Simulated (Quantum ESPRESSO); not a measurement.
# InBSe2 (P-4m2) in Quantum ESPRESSO: notebook, part 2 of 2

Quantum ESPRESSO 7.5. Earlier steps stand in the parts before.

### 3 Real-space fields, LDA

The input, pw.in:

```
&CONTROL
  calculation = 'scf'
  prefix = 'pwscf'
  outdir = './tmp'
  pseudo_dir = './pseudo'
  tprnfor = .true.
  tstress = .true.
  disk_io = 'low'
/
&SYSTEM
  ibrav = 0
  nat = 4
  ntyp = 3
  ecutwfc = 104
  nbnd = 48
  input_dft = 'pz'
  occupations = 'smearing'
  smearing = 'mv'
  degauss = 0.01469973
/
&ELECTRONS
  conv_thr = 8d-10
  electron_maxstep = 120
  mixing_beta = 0.5
/
ATOMIC_SPECIES
In   114.8180 In.upf
B     10.8100 B.upf
Se    78.9710 Se.upf
CELL_PARAMETERS angstrom
   4.0858546000    0.0000000000    0.0000000000
   0.0000000000    4.0858546000    0.0000000000
   0.0000000000    0.0000000000    5.7477447400
ATOMIC_POSITIONS crystal
In     0.5000000000    0.5000000000    0.5000000000
B      0.0000000000    0.0000000000    0.0000000000
Se     0.0000000000    0.5000000000    0.2188359900
Se     0.5000000000    0.0000000000    0.7811640100
K_POINTS automatic
7 7 5 0 0 0
```

The input, pp_density.in:

```
&INPUTPP
  prefix = 'pwscf'
  outdir = './tmp'
  filplot = 'density.dat'
  plot_num = 0
/
&PLOT
  nfile = 1
  filepp(1) = 'density.dat'
  iflag = 3
  output_format = 6
  fileout = 'density.cube'
/
```

The input, pp_potential.in:

```
&INPUTPP
  prefix = 'pwscf'
  outdir = './tmp'
  filplot = 'potential.dat'
  plot_num = 11
/
&PLOT
  nfile = 1
  filepp(1) = 'potential.dat'
  iflag = 3
  output_format = 6
  fileout = 'potential.cube'
/
```

The input, pp_elf.in:

```
&INPUTPP
  prefix = 'pwscf'
  outdir = './tmp'
  filplot = 'elf.dat'
  plot_num = 8
/
&PLOT
  nfile = 1
  filepp(1) = 'elf.dat'
  iflag = 3
  output_format = 6
  fileout = 'elf.cube'
/
```

The input, pp_potential_ks.in:

```
&INPUTPP
  prefix = 'pwscf'
  outdir = './tmp'
  filplot = 'potential_ks.dat'
  plot_num = 1
/
&PLOT
  nfile = 1
  filepp(1) = 'potential_ks.dat'
  iflag = 3
  output_format = 6
  fileout = 'potential_ks.cube'
/
```

Potentials or basis: PseudoDojo 0.4 SR PBE stringent.

The run is started by

```bash
OMP_NUM_THREADS=1 pw.x -in pw.in > pw.out
OMP_NUM_THREADS=1 pp.x -in pp_density.in > pp_density.out
OMP_NUM_THREADS=1 pp.x -in pp_potential.in > pp_potential.out
OMP_NUM_THREADS=1 pp.x -in pp_elf.in > pp_elf.out
OMP_NUM_THREADS=1 pp.x -in pp_potential_ks.in > pp_potential_ks.out
```

pw.out:

```text
This program is part of the open-source Quantum ESPRESSO suite
     for quantum simulation of materials; please cite
         "P. Giannozzi et al., J. Phys.:Condens. Matter 21 395502 (2009);
         "P. Giannozzi et al., J. Phys.:Condens. Matter 29 465901 (2017);
         "P. Giannozzi et al., J. Chem. Phys. 152 154105 (2020);
     in publications or presentations arising from this work. More details at

     IMPORTANT: XC functional enforced from input :
     Exchange-correlation= PZ
                           (   1   1   0   0   0   0   0)
     Any further DFT definition will be discarded
     Please, verify this is what you really want

     Message from routine setup:
     using ibrav=0 with symmetry is DISCOURAGED, use correct ibrav instead

     G-vector sticks info
     --------------------
     sticks:   dense  smooth     PW     G-vecs:    dense   smooth      PW
     Sum        1977    1977    553                92679    92679   13573

     Using Slab Decomposition

     bravais-lattice index     =            0
     lattice parameter (alat)  =       7.7211  a.u.
     unit-cell volume          =     647.5300 (a.u.)^3
     number of atoms/cell      =            4
     number of atomic types    =            3
     number of electrons       =        72.00
     number of Kohn-Sham states=           48
     kinetic-energy cutoff     =     104.0000  Ry
     charge density cutoff     =     416.0000  Ry
     scf convergence threshold =      8.0E-10
     mixing beta               =       0.5000
     number of iterations used =            8  plain     mixing
     Exchange-correlation= PZ
                           (   1   1   0   0   0   0   0)

     celldm(1)=   7.721146  celldm(2)=   0.000000  celldm(3)=   0.000000
     celldm(4)=   0.000000  celldm(5)=   0.000000  celldm(6)=   0.000000

     crystal axes: (cart. coord. in units of alat)
               a(1) = (   1.000000   0.000000   0.000000 )
               a(2) = (   0.000000   1.000000   0.000000 )
               a(3) = (   0.000000   0.000000   1.406742 )

     reciprocal axes: (cart. coord. in units 2 pi/alat)
               b(1) = (  1.000000  0.000000  0.000000 )
               b(2) = (  0.000000  1.000000  0.000000 )
               b(3) = (  0.000000  0.000000  0.710862 )

     PseudoPot. # 1 for In read from file:
     In.upf
[... 46 lines left out ...]

     number of k points=    30  Marzari-Vanderbilt smearing, width (Ry)=  0.0147
                       cart. coord. in units 2pi/alat
        k(    1) = (   0.0000000   0.0000000   0.0000000), wk =   0.0081633
        k(    2) = (   0.0000000   0.0000000   0.1421724), wk =   0.0163265
        k(    3) = (   0.0000000   0.0000000   0.2843449), wk =   0.0163265
        k(    4) = (   0.0000000   0.1428571   0.0000000), wk =   0.0326531
        k(    5) = (   0.0000000   0.1428571   0.1421724), wk =   0.0653061
        k(    6) = (   0.0000000   0.1428571   0.2843449), wk =   0.0653061
[... 22 lines left out ...]
        k(   29) = (   0.4285714   0.4285714   0.1421724), wk =   0.0653061
        k(   30) = (   0.4285714   0.4285714   0.2843449), wk =   0.0653061

     Dense  grid:    92679 G-vectors     FFT dimensions: (  54,  54,  72)

     Check: negative core charge=   -0.000020

     Initial potential from superposition of free atoms

     starting charge      71.9957, renormalised to      72.0000
     Starting wfcs are   43 randomized atomic wfcs +    5 random wfcs

     Self-consistent Calculation

     iteration #  1     ecut=   104.00 Ry     beta= 0.50
     Davidson diagonalization with overlap
     ethr =  1.00E-02,  avg # of iterations =  6.1

     Threshold (ethr) on eigenvalues was too large:
     Diagonalizing with lowered threshold

     Davidson diagonalization with overlap
     ethr =  1.29E-04,  avg # of iterations =  3.0

     total energy              =   -1755.26535408 Ry
     estimated scf accuracy    <       0.09413129 Ry
[... 50 lines left out ...]
     iteration #  9     ecut=   104.00 Ry     beta= 0.50
     Davidson diagonalization with overlap
     ethr =  8.43E-12,  avg # of iterations =  2.0

     End of self-consistent calculation

          k = 0.0000 0.0000 0.0000 ( 11587 PWs)   bands (ev):

  -199.5849-199.5849-138.9389-138.9389-138.9224-138.9224-138.9073-138.9073
  -107.0135 -65.5108 -65.5108 -65.5071 -39.0801 -39.0801 -39.0785 -39.0785
   -39.0671 -39.0668 -39.0601 -39.0601 -39.0545 -39.0545  -6.6177  -6.2766
    -6.2766  -6.2639  -6.1511  -6.0713  -4.5236   1.3998   4.4747   4.4747
     6.2938   6.5043   6.6385   6.6385   9.0408   9.1756  11.0721  11.0721
    11.2438  15.0668  15.6008  15.6008  16.8470  18.2734  18.3783  19.0983
[... 255 lines left out ...]
  -199.5849-199.5849-138.9389-138.9389-138.9224-138.9224-138.9073-138.9073
  -107.0135 -65.5109 -65.5109 -65.5071 -39.0798 -39.0798 -39.0788 -39.0783
   -39.0670 -39.0670 -39.0603 -39.0600 -39.0543 -39.0543  -6.6498  -6.6359
    -6.2061  -6.1998  -6.1687  -4.5236  -4.4930   1.2616   1.9614   3.7526
     4.0306   4.4700   4.7129  10.2212  10.6951  11.1898  11.7581  12.5244
    12.8643  13.2506  14.9408  15.5220  16.7941  17.4447  17.6596  19.7847

     the Fermi energy is     9.4509 ev

!    total energy              =   -1755.29141253 Ry
     estimated scf accuracy    <          2.7E-10 Ry
     smearing contrib. (-TS)   =      -0.00116942 Ry
     internal energy E=F+TS    =   -1755.29024312 Ry

     The total energy is F=E-TS. E is the sum of the following terms:
     one-electron contribution =   -1580.92753172 Ry
     hartree contribution      =     739.49989398 Ry
     xc contribution           =    -171.08945891 Ry
     ewald contribution        =    -742.77314647 Ry

     convergence has been achieved in   9 iterations

     Forces acting on atoms (cartesian axes, Ry/au):

     atom    1 type  1   force =     0.00000000    0.00000000    0.00000000
     atom    2 type  2   force =     0.00000000    0.00000000    0.00000000
     atom    3 type  3   force =     0.00000000    0.00000000   -0.06634882
     atom    4 type  3   force =     0.00000000    0.00000000    0.06634882

     Total force =     0.093831     Total SCF correction =     0.000066

     Computing stress (Cartesian axis) and pressure

          total   stress  (Ry/bohr**3)                   (kbar)     P=       -9.39
  -0.00006485   0.00000000   0.00000000           -9.54        0.00        0.00
   0.00000000  -0.00006485   0.00000000            0.00       -9.54        0.00
   0.00000000   0.00000000  -0.00006177            0.00        0.00       -9.09

=------------------------------------------------------------------------------=
   JOB DONE.
=------------------------------------------------------------------------------=
```

pp_density.out:

```text
This program is part of the open-source Quantum ESPRESSO suite
     for quantum simulation of materials; please cite
         "P. Giannozzi et al., J. Phys.:Condens. Matter 21 395502 (2009);
         "P. Giannozzi et al., J. Phys.:Condens. Matter 29 465901 (2017);
         "P. Giannozzi et al., J. Chem. Phys. 152 154105 (2020);
     in publications or presentations arising from this work. More details at

     IMPORTANT: XC functional enforced from input :
     Exchange-correlation= PZ
                           (   1   1   0   0   0   0   0)
     Any further DFT definition will be discarded
     Please, verify this is what you really want

     G-vector sticks info
     --------------------
     sticks:   dense  smooth     PW     G-vecs:    dense   smooth      PW
     Sum        1977    1977    553                92679    92679   13573

     Using Slab Decomposition

     Check: negative core charge=   -0.000020

     Calling punch_plot, plot_num =   0
     Writing data to file  density.dat
     Reading data from file  density.dat

     Writing data to be plotted to file density.cube
     Plot Type: 3D                     Output format: Gaussian cube

=------------------------------------------------------------------------------=
   JOB DONE.
=------------------------------------------------------------------------------=
```

Wall time 3.1 min (1 thread of AMD EPYC 7R43 (Zen 3), shared host); peak memory 0.38 GiB.

Results:

```
Free energy            : -23881.9563 eV
Pressure               : -0.9 GPa
Largest force          : 1.706 eV/Å
Band gap on the k mesh : none (metal or under the smearing width)
```

Forces in eV/Å, atoms in the order of the input:
```
In   0.000  0.000  0.000
B    0.000  0.000  0.000
Se   0.000  0.000 -1.706
Se   0.000  0.000  1.706
```

Levels at points of the mesh, in eV from the Fermi level:
```csv
k point,band 34,band 35,band 36,band 37,band 38,band 39
"(0.00, 0.00, 0.00)",-2.95,-2.81,-2.81,-0.41,-0.28,1.62
```

Caveat: the potentials were made for another functional, which shifts forces and pressure.

### 4 The reference run

An earlier run on the cell as given: functional PBE; potentials or basis SSSP 1.3 efficiency PBE; cutoff 748 eV; density cutoff 5987 eV; k mesh 7 × 7 × 5; occupations fermi-dirac, width 0.05 eV; no spin polarisation.

- Pressure: 3.2 GPa
- Largest force: 1.878 eV/Å
- Band gap on the k mesh: none (metal or under the smearing width)

### 5 Summary

| task | level | potentials or basis | cutoff (eV) | smearing | form of the LDA correlation | gap on the mesh (eV) | pressure (GPa) | largest force (eV/Å) |
| --- | --- | --- | --- | --- | --- | --- | --- | --- |
| band structure | B86bPBE | GBRV 1.5 PBEsol | 612 | cold 0.05 eV | - | none | 3.3 | 1.92 |
| real-space fields | LDA | PseudoDojo 0.4 SR PBE stringent | 1415 | cold 0.2 eV | PZ81 | none | -0.9 | 1.71 |
| single point | PBE | SSSP 1.3 efficiency PBE | 748 | fermi-dirac 0.05 eV | - | none | 3.2 | 1.88 |

Alike in all rows: no spin polarisation; cell as given; k mesh 7 × 7 × 5.

Caveats: the potentials were made for another functional, which shifts forces and pressure (some runs); spin-orbit coupling is left out, which moves the levels of the heavy elements (some runs); forces of over 1 eV/Å show positions far from the minimum, so gaps and moduli don't describe the material at rest (some runs).

Total energies depend on the potentials used, so only differences within one code and one set of settings carry meaning.
